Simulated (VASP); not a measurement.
CsRe:

```
CELL_PARAMETERS angstrom
0.00000 3.42230 3.42230
3.42230 0.00000 3.42230
3.42230 3.42230 0.00000
ATOMIC_POSITIONS crystal
Cs 0.25000 0.25000 0.25000
Re 0.50000 0.50000 0.50000
```

The cell was built by a generator and needn't be a form met in nature.

Base run:

```yaml
Program: VASP 6.6.1
Functional: BLYP
Potentials_or_basis: VASP PAW PBE potentials, release 64 (Cs_sv, Re)
Cutoff: 520 eV
k_mesh: 7 × 7 × 7
Occupations: fermi-dirac, width 0.05 eV
Spin: no spin polarisation
```

Its results: pressure 2.2 GPa.

Q: After a change of settings the same cell gave: pressure -2.4 GPa. Which change was it?
A. functional from BLYP to PBE; cutoff from 520 eV to 600 eV; further incar settings from ALGO = Normal; EDIFF = 1e-07; NBANDS = 15 to ALGO = Fast; EDIFF = 1e-07; NBANDS = 15
B. functional from BLYP to RPBE
C. functional from BLYP to r2SCAN
D. functional from BLYP to AM05

A: D.

AM05 binds more tightly than BLYP, so the same cell stands under less pressure.

Caveats: the PAW data sets were made with another functional, which shifts forces and pressure a little.

Not every run made on this cell is shown here.

Timing: 13 timed runs behind this (inputs of 2 atoms) took 68 s to 6.7 min of wall time each (median 96 s), on one MPI rank of Intel Xeon Platinum 8259CL (Skylake/Cascade Lake) or Intel Xeon Platinum 8488C (Sapphire Rapids). Of these: AM05 band structure, 78 s; SCAN band structure, 6.7 min. This isn't a like-for-like benchmark. The hosts were shared, so the times are rough.
